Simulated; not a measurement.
# ZnGe₃: from a trial structure to a relaxed crystal

All numbers below come from DFT r2SCAN, scalar-relativistic, plane waves, PAW. Cutoff 500 eV, Γ-centred k mesh, Gaussian smearing, no spin polarisation in the final step.

ZnGe₃ was placed on the ReO3 structure type (Pm-3m, No. 221), with Zn in place of Re, Ge in place of O, at a guessed volume.

```
Zn Ge
1.0
     4.39703    0.00000    0.00000
     0.00000    4.39703    0.00000
     0.00000    0.00000    4.39703
Zn Ge
1 3
Direct
  0.00000 0.00000 0.00000
  0.50000 0.00000 0.00000
  0.00000 0.50000 0.00000
  0.00000 0.00000 0.50000
```

Cell and atoms relax at zero pressure; the relaxation can't lower the symmetry of the start. After a coarse first stage the cell is made exact in the group found at 0.06 Å.

The zero of energy is the elements' standard structures at the same level; no fitted shifts are applied.

Problem. What does it relax into?

Solution. It keeps Pm-3m (No. 221). The result has the ReO3 structure. Conventional cell: a = 4.837 Å. Zn is coordinated by 6 Ge at 2.42 Å; Ge is coordinated by 2 Zn at 2.42 Å.

```cif
data_structure
_symmetry_space_group_name_H-M 'Pm-3m'
_symmetry_Int_Tables_number 221
_cell_length_a 4.8373
_cell_length_b 4.8373
_cell_length_c 4.8373
_cell_angle_alpha 90.000
_cell_angle_beta 90.000
_cell_angle_gamma 90.000
_cell_volume 113.19
loop_
_atom_site_label
_atom_site_type_symbol
_atom_site_symmetry_multiplicity
_atom_site_Wyckoff_symbol
_atom_site_fract_x
_atom_site_fract_y
_atom_site_fract_z
_atom_site_occupancy
Zn1 Zn 1 a 0.00000 0.00000 0.00000 1
Ge1 Ge 3 d 0.50000 0.00000 0.00000 1
```

Problem. What are its volume, energy, density and gap?

Solution. The volume per atom is 28.30 Å³ and the density is 4.16 g/cm³. The energy over the elements is 1.05 eV/atom. The gap on the 10×10×10 mesh is 0 eV (a metal).

The final run used a 10×10×10 mesh on its 4-atom cell and 0.10 eV smearing. For metals, differences of a few meV/atom aren't resolved. Symmetry constrained the relaxation, so the result can be a saddle point.

Cost: 3 runs of about 2.5 core-minutes in all, on Arm Neoverse V1 (shared hosts).